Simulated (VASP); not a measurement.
Set up this calculation in VASP 6.6.1, as the native input.

```
Task                   : single point
Functional             : PBE
Potentials or basis    : VASP PAW PBE potentials, release 64 (C, Si, H)
Cutoff                 : 450 eV
k mesh                 : 8 × 8 × 1
Occupations            : gaussian, width 0.05 eV
Spin                   : no spin polarisation
Further INCAR settings : ALGO = Fast; EDIFF = 1e-07
```

The structure of Si2HC2 lies in POSCAR:

```
Si2HC2
1.0
    3.0800000000      0.0000000000      0.0000000000
   -1.5400000000      2.6673580000      0.0000000000
    0.0000000000      0.0000000000     23.7900000000
C Si H
4 4 2
Direct
    0.0000000000      1.0000000000      0.3199290000
    0.3333330000      0.6666670000      0.4246750000
    0.6666670000      0.3333330000      0.5314490000
    0.3333330000      0.6666670000      0.6377620000
    0.3333330000      0.6666670000      0.3450340000
    0.6666670000      0.3333330000      0.4515300000
    0.3333330000      0.6666670000      0.5580230000
    0.0000000000      1.0000000000      0.6639060000
    0.0000000000      1.0000000000      0.7240695872
    0.0000000000      1.0000000000      0.2734260000
```

One way to write it, as run:

INCAR

```
SYSTEM = Si2HC2
PREC = Accurate
ENCUT = 450
EDIFF = 1E-7
ISMEAR = 0
SIGMA = 0.05
LREAL = .FALSE.
LASPH = .TRUE.
NELM = 60
ALGO = Fast
ISIF = 2
LWAVE = .FALSE.
LCHARG = .FALSE.
GGA = PE
```

KPOINTS

```
regular mesh
0
G
  8 8 1
  0 0 0
```

Potentials or basis: VASP PAW PBE potentials, release 64 (C, Si, H).

Launch:

```sh
$ cat potpaw_PBE.64/C/POTCAR potpaw_PBE.64/Si/POTCAR potpaw_PBE.64/H/POTCAR > POTCAR
$ mpirun -np 1 vasp_std > vasp.out
```

It gave:

| Property | Result |
| --- | --- |
| Largest force | 1.324 eV/Å |
| Band gap on the k mesh | 2.51 eV, indirect (least direct gap 3.53 eV) |

Run time: 51 s on 1 thread of Intel(R) Xeon(R) Platinum 8488C (Sapphire Rapids) (shared host), peak memory 0.3 GiB.
